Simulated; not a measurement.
The cell below belongs to a search over invented structures; it isn't taken from experiment.

Input and command of a plane-wave DFT calculation:

```yaml
crystal:
  lattice:
    - [1.824492645, 1.0533713198, 11.4720904974]
    - [-1.824492645, 1.0533713198, 11.4720904974]
    - [0.0, -2.1067426395, 11.4720904974]
  atoms:
    - { symbol: Pr, position: [0.5, 0.5, 0.5] }
    - { symbol: W, position: [0.6871541322, 0.6871541322, 0.6871541322] }
    - { symbol: W, position: [0.3128458678, 0.3128458678, 0.3128458678] }
    - { symbol: I, position: [0.095704965, 0.095704965, 0.095704965] }
    - { symbol: I, position: [0.904295035, 0.904295035, 0.904295035] }
basis:
  ecutwfc: 660
kpoints:
  mp_grid: { grid: [12, 12, 12] }
hamiltonian:
  xc: pbe
  pseudopotentials:
    kind: paw
    paw: { Pr: "pseudopotentials/pbe/nc/lanthanide_3plus/Pr.nc.paw" }
scf:
  occupations: { method: gaussian, width: 0.1 }
output:
  forces: true
  stress: true
  eigenvalues: true
relax:
  adjacent_minimum: "off"
  f_tol: 0.01
  max_steps: 80
  cell: { stress_tol: 0.05 }
```

```bash
dft run input.yaml --threads 1 --pin off --max-ram 2816MiB --backend cpu --events-out ev --progress --plain --runs-dir out
```

Processor: Intel(R) Xeon(R) Platinum 8259CL CPU @ 2.50GHz (Skylake/Cascade Lake), 1 thread, on a host shared with other jobs.

Problem. How long does it run, and how much memory does it take?

Solution. About 12 min, peak memory 1.5 GiB. It solves 44 bands at 189 k points (after reduction by symmetry) with about 5047 plane waves (on the last cell), in 38 SCF iterations over 5 ionic steps.

With its 4f electrons in the core of a norm-conserving potential, the lanthanide is trivalent by construction, without f bands, f moments or other valences.
